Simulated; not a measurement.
Input

```yaml
crystal:
  lattice:
    - [3.5011318598, 0.0, 0.0]
    - [-1.7505659299, 3.0320691326, 0.0]
    - [0.0, 0.0, 5.4611271747]
  atoms:
    - { symbol: "Y", position: [0.3333333333, 0.6666666667, 0.25] }
    - { symbol: "Y", position: [0.6666666667, 0.3333333333, 0.75] }
hamiltonian:
  xc: pbe
  pseudopotentials:
    kind: paw
    paw:
      "Y": "pseudopotentials/Y.paw"
basis:
  ecutwfc: 420
  fft_grid_basis: typed
kpoints:
  mp_grid: { grid: [16, 16, 9], shift: [0, 0, 0] }
magnetization:
  spin_polarized: false
scf:
  occupations: { method: fermi_dirac, width: 0.1 }
output:
  stress: true
```

Terminal output

```
Engine: dft, x86_64-unknown-linux-gnu
Pseudopotentials: kind: paw
Pseudopotential: Y, paw, valence charge 11, recommended cutoff 420 eV (normal) 
Functional definition: PBE
  parameter kappa = 0.804
  parameter beta = 0.06672455060314922
  exchange = pbe_x(kappa = kappa, mu = beta*pi^2/3)
  correlation = pbe_c(beta = beta)
Crystal: 2 atoms, lattice volume = 57.974 Å³
Basis set: ecut = 420 eV, 1105 PW (Γ)
Bands: 15, of which v1, the nominal top of the filled ones, is band 11 counted from 1 (10 counted from 0)
Symmetry: 24 space group operations
Space group: P63/mmc (ITA 194), of the structure as read, at distance tolerance 3.9e-5 Å
k-points: 150 of 2304
Non-local potential: Y, projectors of the file, l = 0: 3, l = 1: 2, l = 2: 2, l = 3: 1
PAW form: soft (Blöchl's): semilocal exchange-correlation on the pseudo side does not see the compensation charge
PAW one-centre angular grid: Y, 590 points (default); XC on 64 Gauss nodes
Initial density: superposition of atomic densities (neutral atoms: chi_scale 0, normalization atom), corrected by the library's trained network
Initial wavefunctions: pseudopotential atomic-orbital guess
Functional: x = pbe(κ = 0.804, μ = 0.2195149727645171), c = pbe(β = 0.06672455060314922)
SCF iter   1: F=—  HF=-7697.258154 eV  |F-HF|=—  |Δ(HF+E_count)|=         —  Δρ=1.80e-3  dr2=1.97e-3  ethr=1.77e-3  ⟨swp⟩=4.5  Hψ=9906  notcnv=0
SCF iter   2: F=—  HF=-7697.258381 eV  |F-HF|=—  |Δ(HF+E_count)|=   2.27e-4  Δρ=1.21e-3  dr2=8.74e-4  ethr=8.94e-6  ⟨swp⟩=2.1  Hψ=4779  notcnv=0
SCF iter   3: F=—  HF=-7697.258446 eV  |F-HF|=—  |Δ(HF+E_count)|=   6.50e-5  Δρ=3.03e-4  dr2=5.65e-5  ethr=3.97e-6  ⟨swp⟩=2.2  Hψ=2727  notcnv=0
SCF iter   4: F=—  HF=-7697.258430 eV  |F-HF|=—  |Δ(HF+E_count)|=   1.64e-5  Δρ=1.76e-4  dr2=1.27e-5  ethr=2.57e-7  ⟨swp⟩=2.4  Hψ=3532  notcnv=0
iter 5 did not close the SCF: its close was put off for the readings that it lacked (scf_convergence_deferred on its scf_iter line)
SCF iter   5: F=-7697.258427 eV  HF=-7697.258427 eV  |F-HF|=7.57e-8  |Δ(HF+E_count)|=   3.32e-6  Δρ=1.44e-5  dr2=4.86e-8  ethr=5.79e-8  ⟨swp⟩=2.0  Hψ=3694  notcnv=0
SCF iter   6: F=-7697.258427 eV  HF=-7697.258427 eV  |F-HF|=4.96e-9  |Δ(HF+E_count)|=   8.67e-8  Δρ=4.60e-6  dr2=8.98e-9  ethr=2.21e-10  ⟨swp⟩=2.0  Hψ=7459  notcnv=0
SCF 1 converged in 6 iterations: F = -7697.258427 eV  dr2 = 8.98e-9
SCF converged after 6 iterations
Free energy (F): -7697.258427 eV
Harris-Foulkes:  -7697.258427 eV  (|F-HF|=4.96e-9)
Internal energy: -7697.146588 eV  (E = F + TS)
E sigma→0 (E₀):  -7697.202507 eV
Entropy (-TS):   -0.111839 eV (-55.919 meV/atom)
Fermi energy:    10.825086 eV
--- Per-component energies (eV) ---
  E_band       = -206.409921
  E_kinetic    = 614.115157
  E_local      = -1136.642918  (includes V_loc(G=0)·N_el)
  E_nonlocal   = 100.987650
  E_hartree    = 360.871321
  E_xc         = -347.766303
  E_vxc        = -399.657749  (∫ρ·V_xc dr)
  E_paw        = -5651.030170  (= ΣΔE_a)
  E_vpaw       = -106.951887  (= ΣTr[D̂ρ^β])
  E_aug_tail   = 0.000006  (compensation charges beyond the density's cutoff)
  E_ewald      = -1637.681331
  E_smearing   = -0.111839  (= −TS)
  E_closure    = 0.000000  (closes the sum)
  Σ components = -7697.258427   (vs F -7697.258427, Δ=0.00e0)
--- Stress (GPa, compression-positive) ---
        6.121946       0.000000       0.000000
        0.000000       6.121946       0.000000
        0.000000       0.000000       6.401049
  P = ⅓ Tr σ = 6.2150 GPa (62.150 kbar)
```

Timing: the PBE equation of state behind this (2 atoms in its input) took 8.8 s (wall time) on one thread (processor not recorded). The program was a development build.
